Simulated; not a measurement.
Computed with an electronic-structure code, DFT PBE, scalar-relativistic, plane waves, PAW, and for the lanthanide a 4f-in-core norm-conserving potential. Several structures of TmInO2 from a search were relaxed, and the powder pattern of one of them was computed from 10° to 70° in 2θ (λ = 1.5406 Å).

Cu Kα1 powder pattern (kinematic, no thermal factors).
```csv
2θ (°),relative intensity
17.29,40
23.56,89
31.15,52
34.28,100
34.98,10
35.84,9
44.63,31
47.53,27
48.20,11
49.79,3
51.08,23
53.59,5
57.46,45
57.93,10
63.30,17
64.96,10
67.78,4
68.00,10
69.07,2
```

Problem. Which structure gives it?
A.

```cif
data_structure
_symmetry_space_group_name_H-M 'R-3m:H'
_symmetry_Int_Tables_number 166
_cell_length_a 3.3978
_cell_length_b 3.3978
_cell_length_c 19.5156
_cell_angle_alpha 90.000
_cell_angle_beta 90.000
_cell_angle_gamma 120.000
_cell_volume 195.13
loop_
_atom_site_label
_atom_site_type_symbol
_atom_site_symmetry_multiplicity
_atom_site_Wyckoff_symbol
_atom_site_fract_x
_atom_site_fract_y
_atom_site_fract_z
_atom_site_occupancy
Tm1 Tm 3 a 0.00000 0.00000 0.00000 1
In1 In 3 b 0.66667 0.33333 0.83333 1
O1 O 6 c 0.33333 0.66667 0.94316 1
```

B.

```cif
data_structure
_symmetry_space_group_name_H-M 'P6_3/mmc'
_symmetry_Int_Tables_number 194
_cell_length_a 3.3940
_cell_length_b 3.3940
_cell_length_c 12.9707
_cell_angle_alpha 90.000
_cell_angle_beta 90.000
_cell_angle_gamma 120.000
_cell_volume 129.39
loop_
_atom_site_label
_atom_site_type_symbol
_atom_site_symmetry_multiplicity
_atom_site_Wyckoff_symbol
_atom_site_fract_x
_atom_site_fract_y
_atom_site_fract_z
_atom_site_occupancy
Tm1 Tm 2 a 0.00000 0.00000 0.00000 1
In1 In 2 d 0.33333 0.66667 0.75000 1
O1 O 4 f 0.33333 0.66667 0.41447 1
```

C.

```cif
data_structure
_symmetry_space_group_name_H-M 'I4mm'
_symmetry_Int_Tables_number 107
_cell_length_a 4.0574
_cell_length_b 4.0574
_cell_length_c 10.2518
_cell_angle_alpha 90.000
_cell_angle_beta 90.000
_cell_angle_gamma 90.000
_cell_volume 168.77
loop_
_atom_site_label
_atom_site_type_symbol
_atom_site_symmetry_multiplicity
_atom_site_Wyckoff_symbol
_atom_site_fract_x
_atom_site_fract_y
_atom_site_fract_z
_atom_site_occupancy
Tm1 Tm 2 a 0.00000 0.00000 0.37332 1
In1 In 2 a 0.00000 0.00000 0.06144 1
O1 O 4 b 0.00000 0.50000 0.44388 1
```

Solution. C. Its strongest line, at 2θ = 34.28°, has d = λ/(2 sin θ) = 2.614 Å and is the (1 0 3) reflection of the conventional I4mm cell with a = 4.057 Å, c = 10.252 Å. The others have their strongest lines at 33.4° (P6_3/mmc); 35.6° (R-3m). In energy it lies 82 meV/atom above the lowest of those shown.

These are computed cells and needn't be stable.

The lanthanide is trivalent by construction, without f bands, f moments or other valences.

Timing: 3 of the runs behind this (PBE cell relaxation; inputs of 4 to 8 atoms) took 2 to 6 min of wall time each, on one thread of Arm Neoverse V1. Launch command: `dft run input.yaml --threads 1 --pin off --max-ram 2816MiB --backend cpu --events-out ev --progress --plain --runs-dir out`. The hosts were shared with other jobs. The program was a development build.
